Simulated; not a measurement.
## Ta₅Cu: which arrangement of Ta and Cu?

These are results of an electronic-structure code, DFT PBE, scalar-relativistic, plane waves, PAW, not measurements. All cells share a 420 eV cutoff and Γ-centred k meshes spaced about 0.3 Å⁻¹ or finer (0.25 for metals, 2π included). No spin polarisation.

Temperature and zero-point effects are left out. Each row is a relaxed arrangement of Ta and Cu on shared sites of the bcc type. The column n gives the unlike atoms among the 8 nearest shared sites, averaged over those sites; energies count from the lowest row.

```csv
row,space group,source,atoms,n (of 8),V (Å³/atom),gap on mesh (eV),ΔE (meV/atom)
1,Cmme (No. 67),invented,12,0.67,17.37,0,0
2,Cmmm (No. 65),invented,6,1.33,17.35,0,?
3,P4/mmm (No. 123),invented,6,2.67,17.27,0,5
4,P-3m1 (No. 164),invented,6,2.67,17.37,0,104
```

The cell of row 2:

```
Ta Cu
1.0
     1.69941   -2.26781    0.00000
     1.69941    2.26781    0.00000
     0.00000    0.00000   13.50858
Ta Cu
5 1
Cartesian
  1.6994 0.0000 2.0810
  0.0000 0.0000 4.3861
  1.6994 0.0000 6.7543
  1.6994 0.0000 11.4276
  0.0000 0.0000 9.1225
  0.0000 0.0000 0.0000
```

Task: Estimate the missing energy, and say where the row ranks.

Result: 3 meV/atom, level, within the noise, with row 1 and level, within the noise, with row 3. The count n alone doesn't order these rows. Rows 3 and 4 share n and still differ by 99 meV/atom, so farther pairs, strain or a change of electronic state count too. Row 2: Ta on a site of symmetry mm2 has 2 Cu at 2.69 Å, 6 Ta at 2.83–2.86 Å, 2 Cu at 3.08 Å and 4 Ta at 3.23–3.40 Å; Ta on a second site of symmetry mm2 has 8 Ta at 2.83–2.91 Å and 6 Ta at 3.23–3.40 Å; Ta on a site of symmetry mmm has 8 Ta at 2.83–2.91 Å and 6 Ta at 3.28–3.40 Å; around Cu lie 4 Ta at 2.69 Å, 4 Cu at 2.83 Å, 4 Ta at 3.08 Å and 2 Cu at 3.40 Å.

For metals, differences of a few meV/atom aren't resolved. Spin–orbit coupling, which can matter for Ta, is left out. The one arrangement computed on the fcc type lies 71 meV/atom higher than the lowest row. The lowest form computed is outside the table: P4/nmm, 33 meV/atom below the lowest row. Only small cells were tried; in real samples the shared sites are often disordered. Some types were kept out of the candidates beforehand, so the set may lack a known form.

The clear energetic distinction is between row 4 and the other three arrangements, which are effectively degenerate. Tantalum owes its cohesion to a partly filled d band, whereas copper's d shell is nearly full and adds little to bonding, so dispersing Cu through the Ta framework interrupts strong Ta–Ta d bonding. The penalty of row 4 probably reflects this, with Cu separated from other Cu beyond the nearest shell as well, though relaxation strain may contribute.

In row 2 copper forms a single sheet between tantalum slabs. Its Cu–Cu contacts of 2.83 Å are markedly longer than in elemental copper, which suggests that the sheet is stretched to match the tantalum lattice and that these contacts are weak. Gathering copper together thus spares Ta–Ta bonds but carries a misfit cost, which may help explain why the layered forms lie so close. Tantalum and copper are nearly immiscible in practice, and energies relative to another Ta₅Cu arrangement cannot show whether any of these would resist separation into the elements.

Cost: 12 of the runs behind this (PBE cell relaxation; inputs of 6 to 12 atoms) took 50 s to 22 min of wall time each (median 4.4 min), on one thread of Intel Xeon at 2.5 GHz (Skylake/Cascade Lake). Launch command: `dft run input.yaml --threads 1 --pin off --max-ram 2560MiB --backend cpu --events-out ev --progress --plain --runs-dir out`. The hosts were shared with other jobs. The program was a development build.
